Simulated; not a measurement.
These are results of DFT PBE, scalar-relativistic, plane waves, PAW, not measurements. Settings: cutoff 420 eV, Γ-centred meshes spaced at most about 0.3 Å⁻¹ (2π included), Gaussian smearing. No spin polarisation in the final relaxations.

Temperature and zero-point effects are left out. All come from trial cells, and lower structures may exist.

Question: Order these relaxed structures of BeCl2 by energy, lowest first, with the energy over the lowest of them.
A.

```cif
data_structure
_symmetry_space_group_name_H-M 'P6_322'
_symmetry_Int_Tables_number 182
_cell_length_a 5.9009
_cell_length_b 5.9009
_cell_length_c 10.7548
_cell_angle_alpha 90.000
_cell_angle_beta 90.000
_cell_angle_gamma 120.000
_cell_volume 324.31
loop_
_atom_site_label
_atom_site_type_symbol
_atom_site_symmetry_multiplicity
_atom_site_Wyckoff_symbol
_atom_site_fract_x
_atom_site_fract_y
_atom_site_fract_z
_atom_site_occupancy
Be1 Be 4 f 0.33333 0.66667 0.94110 1
Cl1 Cl 6 g 0.00000 0.34370 0.00000 1
Cl2 Cl 2 d 0.33333 0.66667 0.75000 1
```

B.

```cif
data_structure
_symmetry_space_group_name_H-M 'P1'
_symmetry_Int_Tables_number 1
_cell_length_a 5.7362
_cell_length_b 5.7517
_cell_length_c 9.7757
_cell_angle_alpha 92.960
_cell_angle_beta 92.704
_cell_angle_gamma 117.922
_cell_volume 283.67
loop_
_atom_site_label
_atom_site_type_symbol
_atom_site_symmetry_multiplicity
_atom_site_Wyckoff_symbol
_atom_site_fract_x
_atom_site_fract_y
_atom_site_fract_z
_atom_site_occupancy
Be1 Be 1 a 0.62951 0.29950 0.06107 1
Be2 Be 1 a 0.37088 0.70736 0.56444 1
Be3 Be 1 a 0.29042 0.63109 0.93602 1
Be4 Be 1 a 0.70264 0.36813 0.43837 1
Cl1 Cl 1 a 0.90599 0.33710 0.92700 1
Cl2 Cl 1 a 0.28552 0.97657 0.98153 1
Cl3 Cl 1 a 0.54562 0.60490 0.08087 1
Cl4 Cl 1 a 0.76166 0.24456 0.24887 1
Cl5 Cl 1 a 0.42273 0.58350 0.75093 1
Cl6 Cl 1 a 0.39333 0.44661 0.42131 1
Cl7 Cl 1 a 0.66745 0.08941 0.56949 1
Cl8 Cl 1 a 0.02424 0.71127 0.52010 1
```

Answer: B (0 meV/atom), A (53 meV/atom). Forms: B P1; A P6_322. Counting Cl atoms around Be (those within 1.25 times the shortest such distance or 1.15 times the sum of covalent radii): B has Be 4; A has Be 4.

Cells relaxed within their symmetry can be saddle points. The P1 cell of BeCl2 came from shaking the P6_322 one. The part of the Crystallography Open Database at hand lists BeCl2 in space groups No. 72, 142, 154; no cell shown has one of them. Some candidate types were left out of the draw beforehand, so a known form may be missing.

Run times: of two of the runs behind this (PBE cell relaxation; inputs of 12 atoms), the shorter took 69 s of wall time and the longer 8.7 min, on one thread of AMD EPYC 7R43 (Zen 3). Launch command: `dft run input.yaml --threads 1 --pin off --max-ram 2560MiB --backend cpu --events-out ev --progress --plain --runs-dir out`. The hosts were shared with other jobs. The program was a development build.
